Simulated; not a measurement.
BiB2P, ordered on the zincblende lattice (P-4m2) with 4 atoms a cell, relaxed with r2SCAN. The symmetry is P-4m2 (No. 115, tetragonal); conventional cell a = 3.501 Å, c = 5.085 Å, 15.58 Å³ an atom. Around P lie 4 B at 2.04 Å; around B lie 2 P at 2.04 Å and 2 Bi at 2.31 Å; around Bi lie 4 B at 2.31 Å and 4 Bi at 3.50 Å.

The questions ask for values computed with a plane-wave code on this geometry. The calculation is non-magnetic, and the structure need not be a phase that has been made.

(1) Is there a gap with PBE, and of what kind?

(2) How does the gap change from PBE to PBE+SOC (8×8×6)?

(3) What does r2SCAN give for the gap (8×8×6 mesh)?

(4) What does HSE06 give for the gap (6×6×4 mesh)?

## Answers

(1) With PBE the bands overlap by 0.28 eV (counted from 1, band 13 peaks at Γ and band 14 bottoms out at M): no gap.

(2) With PBE+SOC the bands overlap by 0.45 eV (counted from 1, band 26 peaks at Γ and band 27 bottoms out at M): no gap.

(3) With r2SCAN the bands overlap by 0.17 eV (counted from 1, band 13 peaks at Γ and band 14 bottoms out at M): no gap.

(4) With HSE06 the valence top lies at Γ and the conduction bottom at M, 0.22 eV higher; the smallest vertical gap, at Γ, is 1.06 eV.

Only the levels marked +SOC include spin-orbit coupling.

Overlapping bands make a metal at that level, for which these meshes are coarse; small forces, stresses and energy differences are uncertain. A small overlap in a semilocal functional can be an artefact that a hybrid or GW lifts.

The meshes of the hybrids are coarse, so their gaps aren't converged to the digits shown.

Timing: 6 timed runs behind this (inputs of 4 atoms) took 12 s to 2.7 min of wall time each (median 35 s), on 2 threads (processor not recorded). For example: PBE band structure, 12 s; r2SCAN single point, 24 s; PBE relaxation, 32 s; r2SCAN relaxation, 38 s; HSE06 single point, 2.7 min. Launch command: `dft run input.yaml --threads 2 --pin off --max-ram 2211MiB --backend cpu --events-out ev --progress --plain --runs-dir out`. The times give a sense of scale, and aren't a controlled comparison. The program was a development build.
